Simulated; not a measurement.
MgO (honeycomb monolayer) was relaxed with 5 functionals, cell and atoms free, the symmetry of the start kept (meshes: PBE 12×12×1, r2SCAN 12×12×1, PBEsol 12×12×1, LDA 12×12×1, HSE06 6×6×1). No spin polarisation and no zero-point or thermal motion; the cell was built from a prototype and may be hypothetical.

The PBEsol result:
```yaml
crystal:
  lattice:
    - [3.28133, 0.00000, 0.00000]
    - [-1.64066, 2.84171, 0.00000]
    - [0.00000, 0.00000, 24.60000]
  atoms:
    - { symbol: Mg, position: [0.33333, 0.66667, 0.33333] }
    - { symbol: O, position: [0.66667, 0.33333, 0.33333] }
```
Periodic in the plane only; c spans the vacuum.

The sheet's in-plane cell has a = 3.281 Å, b = 3.281 Å (γ = 120.0°), and its outermost atoms lie 0.00 Å apart along the normal. Mg is surrounded by 3 O at 1.89 Å; O is surrounded by 3 Mg at 1.89 Å.

**Question.** How does the cell change with r2SCAN?

**Answer.** a = 3.273 Å; the area differs by -0.5 % from PBEsol's. Mg is surrounded by 3 O at 1.89 Å; O is surrounded by 3 Mg at 1.89 Å.

**Question.** What lattice does HSE06 give?

**Answer.** a = 3.271 Å; the area differs by -0.6 % from PBEsol's. Mg is surrounded by 3 O at 1.89 Å; O is surrounded by 3 Mg at 1.89 Å.

**Question.** Held at the r2SCAN cell, what mean stress do LDA and PBE find, and does its sign point to their own minimum?

**Answer.** Yes. LDA -1.14 N/m, and its relaxed area is -1.7 % from r2SCAN's; PBE +1.15 N/m, and its relaxed area is +1.7 % from r2SCAN's. Compression counts positive, so a positive stress asks for a larger cell.

Time and hardware: 7 timed runs behind this (inputs of 2 atoms) needed 2.2 to 76 s of wall time each (median 32 s), on 2 threads of AMD EPYC 7R13 (Zen 3), plus one NVIDIA H100 GPU for 5 of the runs. Of these: LDA single point, 2.2 s on 2 threads; HSE06 relaxation, 76 s on one NVIDIA H100 GPU, with 2 threads. The times give a sense of scale, and aren't a controlled comparison. The hosts were shared, so the times are rough. The program was a development build.
